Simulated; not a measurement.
VF3: pressure and largest site moment against volume ratio

Plane-wave density functional theory, PAW datasets, Gaussian smearing 0.05 eV: equation of state, the given cell scaled in volume with shape and atoms relaxed at each volume. The results are calculated, by an electronic-structure code.

The cell before it is scaled or strained (space group Pm-3m, No. 221):
```
VF3
1.0
      3.8323     0.0000     0.0000
      0.0000     3.8323     0.0000
      0.0000     0.0000     3.8323
V F
1 3
Direct
  0.00000 0.00000 0.00000
  0.50000 0.00000 0.00000
  0.00000 0.00000 0.50000
  0.00000 0.50000 0.00000
```

Settings of every row: paw set soft_2; functional PBEsol; spin treatment collinear; moment partition spheres; spin axis none; wave cutoff 420 eV; k mesh 8x8x8; symmetry use detected.

Atom hubbard u: 0 on all atoms.

Limits: not tested for a lower state; the cell comes from a prototype or a list of computed structures and needn't be the stable phase; with one magnetic atom in the cell only parallel moments are possible.

```csv
row,volume ratio,V (Å³/atom),pressure (GPa),largest site moment (μB),energy above given cell (meV per atom)
1,0.96,13.508,5.336,1.467,8.99
2,0.98,13.789,2.537,1.479,2.18
3,1,14.071,?,?,?
4,1.02,14.352,-2.212,1.502,1.96
5,1.04,14.633,-4.22,1.514,7.6
```

Question: what pressure and largest site moment should row 3 give?

Worked fit of pressure. Take u = (V_r/V)^(2/3) − 1 with V_r = 14.07 Å³ an atom, which is twice the finite (Eulerian) strain; such expansions in the strain, on which the Birch-Murnaghan equation of state is built, carry the rest volume and the bulk modulus. The shown rows have u = 0.02755, 0.01354, -0.01314, -0.02582. Least squares give pressure = 0.0345 + 178.082 × u + 518.5 × u² GPa; a straight line predicts inner rows, each left out in turn, worse (root mean square 0.21 against 0.0097 GPa). The rows lie off it by 0.002, -0.004, 0.004, -0.002. The pressure vanishes at u = -0.0002, or V = 14.07 Å³ an atom, and there the bulk modulus with shape and atoms relaxed is B = −V dP/dV = (2/3)(1 + u) dP/du = 119 GPa. The withheld row has u = -5e-05, so the fit gives 0.0345 + 178.082 × (-5e-05) + 518.5 × (-5e-05)² = 0.026 GPa.

The calculation gave 0.03 GPa. The fit lies 0.004 GPa (13 % of the value, 0.042 % of the column's range) below it; its largest miss of a shown row is 0.004 GPa.

Worked fit of largest site moment. Take t = volume ratio − 1. The shown rows have t = -0.04, -0.02, 0.02, 0.04. Their means are 1.7347e-18 and 1.4905 μB; the sums about the means are S_tt = 0.004 and S_ty = 0.00234, whose ratio is the slope. Least squares give largest site moment = 1.4905 + 0.585 × t μB. All shown rows lie on it to the printed digit. The withheld row has t = 0, so the fit gives 1.4905 + 0.585 × (0) = 1.490 μB.

The calculation gave 1.491 μB. The fit lies 0.001 μB (2.1 % of the column's range) below it, one unit of the last digit.

The other values of row 3: energy above given cell 0 meV per atom.

Cost: 5 of the runs behind this (inputs of 4 atoms) took 1.3 to 1.8 s of wall time each (median 1.7 s), on 4 threads (processor not recorded). The program was a development build.
